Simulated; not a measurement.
Theory: DFT PBE, scalar-relativistic, plane waves, PAW. Settings: cutoff 420 eV, Γ-centred meshes spaced at most about 0.3 Å⁻¹, and about 0.25 Å⁻¹ or finer for metals (2π included), Gaussian smearing. No spin polarisation.

Each guess is relaxed in cell and atoms at zero pressure, on a coarse mesh first where it starts far from rest and then on a converged one. The steps can't lower the symmetry of the start, but it can rise. Energies are static (0 K, no zero-point motion).

Two unrelaxed guesses for Sn2TeAs2:

A.

```cif
data_structure
_symmetry_space_group_name_H-M 'P-3m1'
_symmetry_Int_Tables_number 164
_cell_length_a 4.8019
_cell_length_b 4.8019
_cell_length_c 8.5249
_cell_angle_alpha 90.000
_cell_angle_beta 90.000
_cell_angle_gamma 120.000
_cell_volume 170.23
loop_
_atom_site_label
_atom_site_type_symbol
_atom_site_symmetry_multiplicity
_atom_site_Wyckoff_symbol
_atom_site_fract_x
_atom_site_fract_y
_atom_site_fract_z
_atom_site_occupancy
Sn1 Sn 2 d 0.66667 0.33333 0.72194 1
Te1 Te 1 a 0.00000 0.00000 0.00000 1
As1 As 2 d 0.66667 0.33333 0.37590 1
```

B.

```cif
data_structure
_symmetry_space_group_name_H-M 'P6/mmm'
_symmetry_Int_Tables_number 191
_cell_length_a 5.3118
_cell_length_b 5.3118
_cell_length_c 5.9872
_cell_angle_alpha 90.000
_cell_angle_beta 90.000
_cell_angle_gamma 120.000
_cell_volume 146.30
loop_
_atom_site_label
_atom_site_type_symbol
_atom_site_symmetry_multiplicity
_atom_site_Wyckoff_symbol
_atom_site_fract_x
_atom_site_fract_y
_atom_site_fract_z
_atom_site_occupancy
Sn1 Sn 2 c 0.33333 0.66667 0.00000 1
Te1 Te 1 a 0.00000 0.00000 0.00000 1
As1 As 2 d 0.33333 0.66667 0.50000 1
```

Problem. Do they relax into the same structure? If not, which is lower?

Solution. No. A ends lower, by 241 meV/atom. A: P-3m1 at 34.0 Å³/atom → P-3m1 at 27.0 Å³/atom; B: P6/mmm at 29.3 Å³/atom → P6/mmm at 28.9 Å³/atom. Counting As or Te atoms around Sn (for each partner element, those within 1.25 times its shortest distance or 1.15 times the sum of covalent radii, where it is the nearest in units of that sum or under 1.3; a plus sign parts groups by distance over the sum of covalent radii), the end of A has Sn 6+1 and the end of B has Sn 5. End of A. Conventional cell: a = 4.076 Å, c = 9.389 Å. Around Sn lie 3 As at 2.93 Å, 3 Te at 3.16 Å and 1 As at 3.43 Å; around Te lie 6 Sn at 3.16 Å; around As lie 3 As at 2.90 Å, 3 Sn at 2.93 Å and 1 Sn at 3.43 Å. End of B. Conventional cell: a = 5.369 Å, c = 5.798 Å. Sn has 2 As at 2.90 Å, 3 Sn at 3.10 Å and 3 Te at 3.10 Å; around Te lie 6 Sn at 3.10 Å; around As lie 2 Sn at 2.90 Å and 3 As at 3.10 Å.

Ends held by symmetry can be saddle points. Neither end is the lowest form computed: that has space group Amm2 (No. 38) and lies 41 meV/atom below the better end. Even the lowest of the cells shown lies +0.05 eV/atom against the elements. These runs have no spin–orbit coupling, which can matter for Te. Some structure types and database cells were kept out of the candidates from the start, so a known form may be missing.
